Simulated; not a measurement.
## Coordination and ⁹⁵Mo quadrupole coupling in Si3Mo5 at a changed volume

Cell: a COD entry, relaxed with PBE at fixed cell and then changed (volume scaled by 1.06, ions relaxed).

```
Si Mo
1.0
    -4.90434    4.90434    2.49805
     4.90434   -4.90434    2.49805
     4.90434    4.90434   -2.49805
Si Mo
6 10
Direct
  0.75000 0.75000 0.00000
  0.25000 0.25000 0.00000
  0.16696 0.66696 0.83393
  0.66696 0.83304 0.50000
  0.83304 0.33304 0.16607
  0.33304 0.16696 0.50000
  0.25000 0.75000 0.50000
  0.75000 0.25000 0.50000
  0.72458 0.57675 0.30132
  0.57675 0.27542 0.85217
  0.27542 0.42325 0.69868
  0.42325 0.72458 0.14783
  0.77542 0.07675 0.85217
  0.92325 0.77542 0.69868
  0.22458 0.92325 0.14783
  0.07675 0.22458 0.30132
```

Atoms are numbered from 1 in the order listed; like atoms form one site, named after its first atom.

The numbers come from a DFT calculation (PBE, plane waves and PAW, scalar-relativistic, 420 eV cutoff, Γ-centred 8×8×8 k-points, Fermi–Dirac smearing 0.05 eV).

Q(⁹⁵Mo) = -22.00 mb.

(1) Rank these Mo sites by |C_Q|, smallest first.
A. Mo7: 10 Mo at 2.50–3.07 Å, 4 Si at 2.63 Å
B. Mo9: 6 Si at 2.58–2.86 Å, 9 Mo at 2.76–3.29 Å

## Answers

(1) A (0.062 MHz, η = 0.00), B (2.51 MHz, η = 0.73).

An axis of threefold or higher order runs through Mo7, so V_zz lies along it and η is zero.

With no gap above 0.1 eV, as in a metal, the gradients can converge slowly in k. Without spin–orbit coupling (the program notes it for Mo) the gradients can shift by some per cent, and by up to a factor of two, as the program warns. At this changed cell the PBE pressure is -9 GPa.

Cost: the run behind this (16 atoms in its input) took 33 s on 4 threads of Intel Xeon Platinum 8375C (Ice Lake), with a peak memory of 1.7 GiB. Command: `dft run input.yaml --threads 4 --pin off --max-ram 8192MiB --backend cpu --events-out ev --progress --plain --runs-dir out`. The host was shared with other jobs. The program was a development build.
